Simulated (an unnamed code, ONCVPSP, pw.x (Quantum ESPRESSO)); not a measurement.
# Be: does the ONCV potential hold in the solid?

Be, optimised norm-conserving Vanderbilt (ONCV), made with ONCVPSP 4.0.1.1 (patched build) (PBE, scalar-relativistic). Core [He], reference 2s2. Waves: 2s: rc 1.75 bohr, ncon 4, nbas 8, qcut 4 1/bohr, 2 projectors, debl 3.9 Ha; p scattering state at 0.35 Ha: rc 1.70 bohr, ncon 4, nbas 7, qcut 4.2 1/bohr, 3 projectors, debl 2.8 Ha. Local part: polynomial inside 1.60 bohr (lpopt 5, dvloc0 6 Ha). Core correction: Teter function, fcfact 1.75, rcfact 1.05.

In the p channel the program set the typed energies aside and used 0.050, 2.850, 5.650 Ha.

Crystal test: bcc Be in pw.x 7.5, no spin, 18³ k-points, Fermi–Dirac smearing 0.01 Ry, cutoffs 50/200 Ry. The lattice is a test structure that the element need not adopt, and mesh and smearing are coarse.

pw.x input:

```
&control
  calculation='scf', prefix='x', pseudo_dir='./', outdir='./tmp', tstress=.true., disk_io='none'
/
&system
  ibrav=0, nat=1, ntyp=1, ecutwfc=50, ecutrho=200, nbnd=8,
  occupations='smearing', smearing='fd', degauss=0.01
/
&electrons
  conv_thr=1e-09, mixing_beta=0.4, electron_maxstep=70
/
ATOMIC_SPECIES
Be 1.0 Be.UPF
CELL_PARAMETERS angstrom
  -1.25045317 1.25045317 1.25045317
  1.25045317 -1.25045317 1.25045317
  1.25045317 1.25045317 -1.25045317
ATOMIC_POSITIONS crystal
Be 0.0000 0.0000 0.0000
K_POINTS automatic
18 18 18 0 0 0
```

```bash
pw.x < Be.scf.in > Be.scf.out
```

Question: How does the run end?

Answer: It converges; the pressure is 4.53 GPa against 0.04 GPa from all-electron LAPW. This is a poor potential for the solid. Atomic configuration tests: 1 of 4 tests not solved or not reliable. The log shows:

```
Message from routine setup:
     using ibrav=0 with symmetry is DISCOURAGED, use correct ibrav instead
     lattice parameter (alat)  =       4.0929  a.u.
     unit-cell volume          =      52.7787 (a.u.)^3
     number of electrons       =         2.00
     number of Kohn-Sham states=            8
     kinetic-energy cutoff     =      50.0000  Ry
     charge density cutoff     =     200.0000  Ry
     scf convergence threshold =      1.0E-09
     Exchange-correlation= PBE
     number of k points=   195  Fermi-Dirac smearing, width (Ry)=  0.0100
     iteration #  1     ecut=    50.00 Ry     beta= 0.40
     total energy              =      -2.27578159 Ry
     estimated scf accuracy    <       0.00007009 Ry
     iteration #  2     ecut=    50.00 Ry     beta= 0.40
     total energy              =      -2.27589379 Ry
     estimated scf accuracy    <       0.00002557 Ry
     iteration #  3     ecut=    50.00 Ry     beta= 0.40
     total energy              =      -2.27589545 Ry
     estimated scf accuracy    <       0.00000006 Ry
     iteration #  4     ecut=    50.00 Ry     beta= 0.40
     total energy              =      -2.27589548 Ry
     estimated scf accuracy    <          7.5E-09 Ry
     iteration #  5     ecut=    50.00 Ry     beta= 0.40
     the Fermi energy is     9.2847 ev
!    total energy              =      -2.27589548 Ry
     estimated scf accuracy    <          9.1E-11 Ry
     smearing contrib. (-TS)   =      -0.00057235 Ry
     The total energy is F=E-TS. E is the sum of the following terms:
     one-electron contribution =       2.01200469 Ry
     hartree contribution      =       0.00122334 Ry
     xc contribution           =      -1.20838875 Ry
     ewald contribution        =      -3.08016240 Ry
     convergence has been achieved in   5 iterations
          total   stress  (Ry/bohr**3)                   (kbar)     P=       45.31
     Message from routine punch:
     Nothing written, as per user request (disk_io='none')
```

Run time: one of the runs behind this, made with ONCVPSP, took 3.5 s of wall time on one thread of Arm Neoverse N1. Launch command: `oncvpsp.x < Be.dat > Be.out`. The host was shared, so the time is rough.
